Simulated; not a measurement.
Notes on ZnGaGeH

```
CELL_PARAMETERS angstrom
1.92255 3.32995 0.00000
-1.92255 3.32995 0.00000
0.00000 0.00000 4.54216
ATOMIC_POSITIONS crystal
H 0.66670 0.66660 0.90670
Ge 0.33330 0.33340 0.43520
Zn 0.00000 0.00000 0.00000
Ga 0.66670 0.66660 0.55670
```

Level: PBEsol, with U_eff = 5.14 eV on Zn d (all-electron-ortho-atomic projectors), spin-orbit coupling; 420 eV; 5×5×4 Γ-centred mesh; methfessel-paxton occupations (width 0.014 eV); the program, fixed geometry.

The state carries no moments; the state need not be the lowest.

Charges: Bader charges in e: Zn +0.41, Ga +0.33, Ge -0.34, H -0.40. In the mean Zn gives up most and H takes most.
Forces: The largest is on Ge2: 1.79 eV/Å, components (0.01, 0.00, -1.79). It makes 104° with the line to a nearest neighbour, Ga4 at 2.29 Å.
Stress: The pressure is 9.9 GPa (compression positive), so with the atoms held at these fractions the cell would first expand; the forces are large, so a full relaxation may end otherwise. The principal stresses 5.1, 12.2, 12.3 GPa differ, so its shape would change too.
At the Fermi level: It is a metal, with about 1.6 states/eV a cell as the mean within 0.25 eV of the Fermi level, mostly Ge p (48 %) and Zn s (22 %).

Origin: a known structure type with other elements, at an estimated volume, so it need not be a known compound. Caveats: started without moments under time reversal, so no moment could form; the k mesh is coarse if the cell is a metal; atoms or cell far from equilibrium.

Run time: the run behind this (4 atoms in its input) took 34 s of wall time on 2 threads (processor not recorded). The program was a development build.
